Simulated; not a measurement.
Na₂CO₃: Electric field gradients

The cell is a COD entry, ions relaxed with PBE at fixed cell.

Space group C2/m (No. 12); a = 8.9050, b = 5.2370, c = 6.0450 Å, β = 101.32°.

```csv
site,Wyckoff,site symmetry,x,y,z
Na1,2a,2/m,0.0000,0.0000,0.0000
Na2,2c,2/m,0.0000,0.0000,0.5000
Na3,4i,m,0.6702,0.0000,0.7456
C,4i,m,0.6650,0.0000,0.2494
O7,8j,1,0.6018,0.7865,0.2886
O11,4i,m,0.7909,0.0000,0.1724
```

One atom of each set is listed; the run and its k-mesh use a cell of 12 atoms with edges of 5.17, 5.17, 6.04 Å.

The numbers come from a DFT calculation (r2SCAN, plane waves and PAW, scalar-relativistic, 500 eV cutoff, Γ-centred 5×5×4 k-points, Fermi–Dirac smearing 0.02 eV).

Conventions: |V_zz| ≥ |V_yy| ≥ |V_xx|, η = (V_xx − V_yy)/V_zz, C_Q = eQV_zz/h.

²³Na: I = 3/2, Q = 104.0 mb; O-17: I = 5/2, Q = -25.58 mb. Quadrupole moments are those of Pyykkö's year-2017 table.

```
site  atoms                                                   first shell  V_zz (10²¹ V/m²)     η  C_Q (MHz)
 Na1      1                                            6 O at 2.31–2.34 Å             -0.45  0.04      -1.13
 Na2      1                                            6 O at 2.27–2.44 Å              0.91  0.07       2.30
 Na3      2                  9 O at 2.57–2.93 Å; also 3 Na at 3.04–3.24 Å              0.95  0.18       2.38
   C      2                                            3 O at 1.29–1.30 Å              3.14  0.00          –
  O7      4  1 C at 1.29 Å, 2 Na at 2.27–2.34 Å; also 3 Na at 2.57–2.93 Å            -12.13  0.99       7.50
 O11      2                       1 C at 1.30 Å; also 5 Na at 2.31–2.67 Å            -12.52  0.96       7.74
```

At C V_zz stands upright on the plane through its three neighbours (within 1°).

C has no stable isotope with a ground-state quadrupole moment in the table, so no C_Q is given.

The largest force is 0.5 eV/Å, so the atoms aren't at the calculated equilibrium and relaxing them would move these values. The database entry as given showed forces above 3 eV/Å or a pressure above 30 GPa, though relaxing it moves no atom far. Where η is near 1 the sign of V_zz means little.

Timing: the run behind this (12 atoms in its input) took 30 s (wall time) on one thread of Arm Neoverse V2. Launch command: `dft run input.yaml --threads 1 --pin off --max-ram 2560MiB --backend cpu --events-out ev --progress --plain --runs-dir out`. The host was shared, and the program was a development build.
